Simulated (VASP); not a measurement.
Wanted: the native input for a VASP 6.6.1 run.

```yaml
Task: single point
Functional: PBE
Potentials_or_basis: VASP PAW PBE potentials, release 64 (Mo_sv, P)
Cutoff: 520 eV
k_mesh: 18 × 18 × 1
Occupations: gaussian, width 0.1 eV
Spin: no spin polarisation
Dipole_correction: yes
Further_INCAR_settings: ALGO = Fast; EDIFF = 1e-06; NBANDS = 19
```

The structure of MoP2 lies in POSCAR:

```
MoP2
1.0
    2.9795483653      0.0000000000      0.0000000000
   -1.4897741826      2.5803645761      0.0000000000
    0.0000000000      0.0000000000     30.9970350357
Mo P
1 2
Direct
    0.0000000000      0.0000000000      0.2903503509
    0.3333333333      0.6666666667      0.2318348092
    0.3333333333      0.6666666667      0.3488658926
```

The cell was built by a generator and needn't be a form met in nature.

The cell isn't the ideal one: species swapped into a sheet of the MoSe2 type.

These files were run (other wordings do the same):

INCAR

```
PREC = Accurate
ENCUT = 520
EDIFF = 1E-6
ISMEAR = 0
SIGMA = 0.1
LREAL = F
LASPH = T
NELM = 100
ALGO = Fast
ISIF = 2
LWAVE = F
LCHARG = F
LDIPOL = T
IDIPOL = 3
DIPOL = 0.5 0.5 0.290
GGA = PE
NBANDS = 19
```

KPOINTS

```
Automatic mesh
0
Gamma
  18 18 1
```

Potentials or basis: VASP PAW PBE potentials, release 64 (Mo_sv, P).

The run is started by

```console
$ cat potpaw_PBE.64/Mo_sv/POTCAR potpaw_PBE.64/P/POTCAR > POTCAR
$ mpirun -np 1 vasp_std > vasp.out
```

It gave:

```
Largest force          : 0.005 eV/Å
Band gap on the k mesh : none (metal or under the smearing width)
```

Wall time 3.8 min on 1 thread of Intel(R) Xeon(R) Platinum 8259CL CPU @ 2.50GHz (Skylake/Cascade Lake), on a shared host, peak memory 0.45 GiB.
